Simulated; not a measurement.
Level of theory: DFT PBE, scalar-relativistic, plane waves, PAW. Settings: cutoff 420 eV, Γ-centred meshes spaced at most about 0.3 Å⁻¹, and about 0.25 Å⁻¹ or finer for metals (2π included), Gaussian smearing. No spin polarisation.

Each guess is relaxed in cell and atoms at zero pressure, on a coarse mesh first where it starts far from rest and then on a converged one. The steps can't lower the symmetry of the start, but it can rise. Energies are static (0 K, no zero-point motion).

Two unrelaxed guesses for ZrP3Os:

A.

```
CELL_PARAMETERS angstrom
4.56014 0.00000 0.00000
0.00000 4.56014 0.00000
0.00000 0.00000 4.56014
ATOMIC_POSITIONS crystal
Zr 0.50000 0.50000 0.50000
P 0.50000 0.00000 0.00000
P 0.00000 0.50000 0.00000
P 0.00000 0.00000 0.50000
Os 0.00000 0.00000 0.00000
```

B.

```
CELL_PARAMETERS angstrom
3.89806 0.00000 0.00000
0.00000 3.89806 0.00000
0.00000 0.00000 7.44630
ATOMIC_POSITIONS crystal
Zr 0.00000 0.00000 0.50000
P 0.50000 0.50000 0.72646
P 0.50000 0.50000 0.27353
P 0.50000 0.50000 0.00000
Os 0.50000 0.50000 0.50000
```

**Question.** Which guess leads to the lower structure, and by how much?

**Answer.** A ends lower, by 52 meV/atom. A: Pm-3m at 19.0 Å³/atom → Pm-3m (antiperovskite type) at 19.4 Å³/atom; B: P4/mmm at 22.6 Å³/atom → P4/mmm at 25.2 Å³/atom. Counting P atoms around Os and Zr (those within 1.25 times the shortest such distance or 1.15 times the sum of covalent radii; the shortest distance is added where it is long for a bond), the end of A has Zr 12, Os 6 and the end of B has Zr 8 from 3.5 Å, Os 2. The end of B holds P–P units of three or more atoms (shortest 2.15 Å); in the end of A the shortest P–P distance is 3.25 Å. End of A. Conventional cell: a = 4.596 Å. Zr has 12 P at 3.25 Å; P has 2 Os at 2.30 Å, 4 Zr at 3.25 Å and 8 P at 3.25 Å; Os has 6 P at 2.30 Å. End of B. Conventional cell: a = 3.787 Å, c = 8.799 Å. Around Zr lie 4 Os at 2.68 Å and 8 P at 3.49 Å; P on a site of symmetry 4mm is surrounded by 1 P at 2.15 Å and 1 Os at 2.25 Å; Os is surrounded by 2 P at 2.25 Å and 4 Zr at 2.68 Å; 1 more site not described.

Ends held by symmetry can be saddle points. Neither end is the lowest form computed: that has space group P4mm (No. 99) and lies 270 meV/atom below the better end. Even the lowest of the cells shown lies +0.52 eV/atom against the elements. These runs have no spin–orbit coupling, which can matter for Os. Some structure types and database cells were kept out of the candidates from the start, so a known form may be missing.
